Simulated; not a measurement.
Input and command of a plane-wave DFT calculation:

```yaml
crystal:
  lattice:
    - [3.5594020924, 0.0, 0.0]
    - [-1.7797010462, 3.0825326343, 0.0]
    - [0.0, 0.0, 5.0558201415]
  atoms:
    - { symbol: Na, position: [0.0, 0.0, 0.0] }
    - { symbol: Hg, position: [0.6666666667, 0.3333333333, 0.5] }
basis:
  ecutwfc: 420
kpoints:
  mp_grid: { grid: [18, 18, 12] }
hamiltonian:
  xc: pbe
scf:
  occupations: { method: gaussian, width: 0.1 }
output:
  forces: true
  stress: true
  eigenvalues: true
relax:
  adjacent_minimum: "off"
  f_tol: 0.01
  max_steps: 80
  cell: { stress_tol: 0.05 }
```

```bash
dft run input.yaml --threads 1 --pin off --max-ram 2560MiB --backend cpu --events-out ev --progress --plain --runs-dir out
```

Processor: Arm Neoverse V1, 1 thread, on a host shared with other jobs.

Question: How long does it run, and how much memory does it take?

Answer: About 54 s on 1 thread of Arm Neoverse V1, with other jobs on the host, peak memory 0.54 GiB. It solves 19 bands at 259 k points (the mesh reduced by the symmetry that the task leaves, which can be less than the crystal's) with about 1079 plane waves (on the last cell), in 12 SCF iterations over 2 ionic steps.
